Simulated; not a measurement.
F started in the widest void in monoclinic HfO2, 97 atoms, charge +1 (first site at 0.556, 0.282, 0.501 in fractions of the cell)

All numbers come from an electronic-structure code (PAW, plane waves, no spin–orbit coupling) at the single k point (¼, ¼, ¼) without its symmetry partners. The atoms were relaxed with PBEsol in a fixed cell; other functionals are single points on those atoms unless said otherwise. The valence top and gap of the host come from its small cell on a dense mesh, with the band extrema sought between the mesh points, lined up by the mean potential, PBEsol gap 3.97 eV, HSE06 gap 5.67 eV. The charge correction uses an assumed dielectric constant of 18.

Relaxed structure:

```
Hf O F
1.0
    10.19203    0.00000   -0.02812
     0.00000   10.35305    0.00000
    -1.73065    0.00000   10.39827
Hf O F
32 64 1
Direct
  0.13705 0.02195 0.10067
  0.13984 0.02345 0.60101
  0.14075 0.52319 0.10011
  0.13746 0.52646 0.59926
  0.64462 0.02179 0.10926
  0.64477 0.01538 0.59688
  0.63885 0.52228 0.10103
  0.63783 0.52425 0.59979
  0.36174 0.27132 0.14282
  0.35047 0.28028 0.63835
  0.36339 0.77410 0.14109
  0.36213 0.77295 0.64325
  0.86291 0.27370 0.14256
  0.86325 0.27359 0.64086
  0.86289 0.77150 0.14291
  0.86315 0.77191 0.64473
  0.36188 0.48139 0.39086
  0.36287 0.47906 0.89117
  0.36250 0.98147 0.39275
  0.36134 0.97977 0.89155
  0.86202 0.48085 0.39231
  0.86419 0.48270 0.89291
  0.86550 0.98016 0.39356
  0.85825 0.98012 0.89230
  0.13859 0.23058 0.34939
  0.13680 0.22900 0.85201
  0.14072 0.73114 0.34977
  0.14038 0.73093 0.85109
  0.63927 0.23059 0.35212
  0.64512 0.23974 0.84889
  0.63902 0.72942 0.35055
  0.63693 0.72983 0.85204
  0.03523 0.16991 0.16689
  0.03683 0.17148 0.66603
  0.03724 0.67061 0.16593
  0.03660 0.67227 0.66739
  0.53450 0.16519 0.17442
  0.54719 0.05455 0.83791
  0.53628 0.66914 0.16723
  0.53721 0.67355 0.66512
  0.46662 0.41548 0.07301
  0.46132 0.42337 0.57483
  0.46874 0.91949 0.07232
  0.46473 0.92735 0.58253
  0.96584 0.42100 0.07635
  0.96453 0.42239 0.57604
  0.96183 0.92092 0.07561
  0.96473 0.92125 0.57722
  0.46483 0.33330 0.32637
  0.46660 0.33390 0.81477
  0.46588 0.83423 0.32626
  0.45720 0.82125 0.83100
  0.96460 0.33334 0.32561
  0.96287 0.33234 0.82591
  0.96659 0.83317 0.32593
  0.96461 0.83266 0.82797
  0.03805 0.08255 0.41674
  0.03199 0.08291 0.91610
  0.03560 0.58464 0.41622
  0.03798 0.58271 0.91632
  0.53817 0.08107 0.41851
  0.51734 0.12402 0.95287
  0.53616 0.58283 0.41616
  0.53836 0.57819 0.91592
  0.22454 0.38029 0.23566
  0.22181 0.38184 0.73527
  0.22516 0.88063 0.23569
  0.22351 0.88280 0.73690
  0.72383 0.37973 0.23633
  0.72325 0.38126 0.73662
  0.72588 0.87963 0.24060
  0.72443 0.87916 0.73777
  0.27167 0.12910 0.00762
  0.27789 0.13351 0.50690
  0.27912 0.63033 0.00550
  0.27674 0.63223 0.50540
  0.77171 0.12961 0.00485
  0.77862 0.13109 0.50518
  0.77687 0.63016 0.00690
  0.77635 0.63206 0.50647
  0.27606 0.12199 0.25747
  0.27734 0.12537 0.75673
  0.27794 0.62303 0.25510
  0.27627 0.62189 0.75509
  0.77866 0.12233 0.25736
  0.77189 0.12460 0.75087
  0.77687 0.62225 0.25669
  0.77645 0.62223 0.75655
  0.22098 0.37478 0.48548
  0.22506 0.37186 0.98532
  0.22591 0.87402 0.48678
  0.22494 0.87285 0.98605
  0.72391 0.37353 0.48736
  0.72654 0.37211 0.98711
  0.72379 0.87368 0.48909
  0.72164 0.87206 0.98877
  0.54184 0.19034 0.64051
```

Chemical potentials μ are those of reference phases of the elements at zero temperature by the same functional (the usual solids, diamond for C, grey Sn, and the molecules H2, N2, O2, F2, Cl2, Br2 and S8).

| functional | E(defect) − E(host) − Σ nμ + q·E_VBM (eV) | monopole (eV) | alignment (eV) | formation energy at E_F = VBM (eV) | moment (μB) | wall time, shared host |
| --- | --- | --- | --- | --- | --- | --- |
| PBEsol | -1.33 | 0.11 | 0.01 | -1.21 | 0 (no spin) | 30 s on NVIDIA GB200 (relaxation) |
| HSE06 | -2.12 | 0.11 | 0.01 | -2.00 | 0 (no spin) | 52 s on NVIDIA GB200 |

HSE06 one-electron levels near the gap (the ten most localised at most), from the host's valence top, not corrected for the charge's images:

| level (eV) | spin | filling | atoms sharing it | element of the atom with most weight |
| --- | --- | --- | --- | --- |
| -0.26 | both | 2.00 | 29.4 | spread |
| -0.17 | both | 2.00 | 17.9 | O |
| -0.07 | both | 2.00 | 18.1 | O |
| -0.01 | both | 2.00 | 20.1 | O |
| 5.96 | both | 0.00 | 54.2 | spread |

All elements are taken at their own reference at once; growth conditions shift these energies, within the limits that competing phases set.

One k point and a cell of this size can leave errors of several tenths of an eV in such numbers.
